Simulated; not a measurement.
The calculation used DFT PBE, scalar-relativistic, plane waves, PAW. All cells share a 420 eV cutoff and Γ-centred k meshes spaced at most about 0.3 Å⁻¹ (about 0.25 or finer for metals, 2π included). Spin is collinear.

Temperature and zero-point effects are left out.

Two forms of RuBrCl₄ were relaxed alike.

A. (parallel moments up to 3.3 μB, small opposite ones on other atoms)

Space group F-43m (No. 216). a = 8.134 Å, b = 8.134 Å, c = 8.134 Å, α = 90.00°, β = 90.00°, γ = 90.00°
```csv
atom,site,symmetry,x,y,z
Ru,4a,-43m,0.0000,0.0000,0.0000
Cl,16e,.3m,0.8746,0.3746,0.8746
Br,4d,-43m,0.2500,0.2500,0.7500
```

B. (parallel moments up to 0.8 μB)

Space group P4/mmm (No. 123). a = 4.119 Å, b = 4.119 Å, c = 10.118 Å, α = 90.00°, β = 90.00°, γ = 90.00°
| atom | site | symmetry | x | y | z |
| --- | --- | --- | --- | --- | --- |
| Ru | 1a | 4/mmm | 0.0000 | 0.0000 | 0.0000 |
| Cl | 4i | 2mm. | 0.5000 | 0.0000 | 0.8599 |
| Br | 1d | 4/mmm | 0.5000 | 0.5000 | 0.5000 |

Task: Which form is favoured at zero pressure, and by what margin per atom?

Result: B is lower, by 0.98 eV/atom. A has space group F-43m (No. 216), 22.4 Å³/atom and no gap on its mesh; B has space group P4/mmm (No. 123), 28.6 Å³/atom and no gap. The shortest distance is 2.87 Å (Cl–Cl) in A and 2.50 Å (Ru–Cl) in B. Even the lower one lies +0.06 eV/atom against the reference forms of the elements (uncorrected), a margin that errors in the energy of the gaseous reference can exceed. In A, Ru is surrounded by 12 Cl at 3.37 Å and 4 Br at 3.52 Å; Cl is surrounded by 6 Cl at 2.87–2.89 Å, 3 Ru at 3.37 Å and 3 Br at 3.37 Å; Br has 12 Cl at 3.37 Å and 4 Ru at 3.52 Å. In B, around Ru lie 8 Cl at 2.50 Å; around Cl lie 2 Ru at 2.50 Å, 5 Cl at 2.83–2.91 Å, 8 Cl at 4.06–4.12 Å and 2 Br at 4.18 Å; Br has 4 Br at 4.12 Å and 8 Cl at 4.18 Å (long contacts). Both come from invented guesses. The lowest form computed isn't among them: it has space group P-43m (No. 215), 36.0 Å³/atom and lies 273 meV/atom below the best shown. The two hold different spin states, and a Hubbard U can change their order.

Weakly bound directions are ill-defined at this level, which has no dispersion term (P4/mmm), and this can change margins and order among such cells. Another magnetic order may lie lower. Cells relaxed within their symmetry can be saddle points. Some types were kept out of the candidates beforehand, so the set may lack a known form.
